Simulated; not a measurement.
Method: DFT PBE, scalar-relativistic, plane waves, PAW, and for the lanthanide a 4f-in-core norm-conserving potential. All cells share a 770 eV cutoff and Γ-centred k meshes spaced at most about 0.3 Å⁻¹ (about 0.25 or finer for metals, 2π included). No spin polarisation.

Temperature and zero-point effects are left out.

Two relaxed structures of Er3RuC:

1.

Space group Pm-3m (No. 221). a = 4.710 Å, b = 4.710 Å, c = 4.710 Å, α = 90.00°, β = 90.00°, γ = 90.00°
| atom | site | symmetry | x | y | z |
| --- | --- | --- | --- | --- | --- |
| Er | 3c | 4/mm.m | 0.0000 | 0.5000 | 0.5000 |
| Ru | 1a | m-3m | 0.0000 | 0.0000 | 0.0000 |
| C | 1b | m-3m | 0.5000 | 0.5000 | 0.5000 |

2.

Space group P6_3/mmc (No. 194). a = 6.732 Å, b = 6.732 Å, c = 5.108 Å, α = 90.00°, β = 90.00°, γ = 120.00°
```json
{"atom": "Er", "site": "6h", "symmetry": "mm2", "x": "0.1713", "y": "0.3425", "z": "0.2500"}
{"atom": "Ru", "site": "2d", "symmetry": "-6m2", "x": "0.3333", "y": "0.6667", "z": "0.7500"}
{"atom": "C", "site": "2a", "symmetry": "-3m.", "x": "0.0000", "y": "0.0000", "z": "0.0000"}
```

Problem. Which would you expect to be lower, and how large is the difference?

Solution. Cell 1 is lower, by 10 meV/atom. Cell 1 has the antiperovskite type, space group Pm-3m (No. 221), 20.9 Å³/atom and no gap on its mesh; cell 2 has space group P6_3/mmc (No. 194), 20.0 Å³/atom and no gap. Counting Er or Ru atoms around C (for each partner element, those within 1.25 times its shortest distance or 1.15 times the sum of covalent radii, where it is the nearest in units of that sum or under 1.3), cell 1 and cell 2 both have C 6. The lower one is the more open, so pressure narrows the difference. Both come from invented guesses.

For metals, differences of a few meV/atom aren't resolved. Cells relaxed within their symmetry can be saddle points.

The lanthanide is trivalent by construction, without f bands, f moments or other valences.
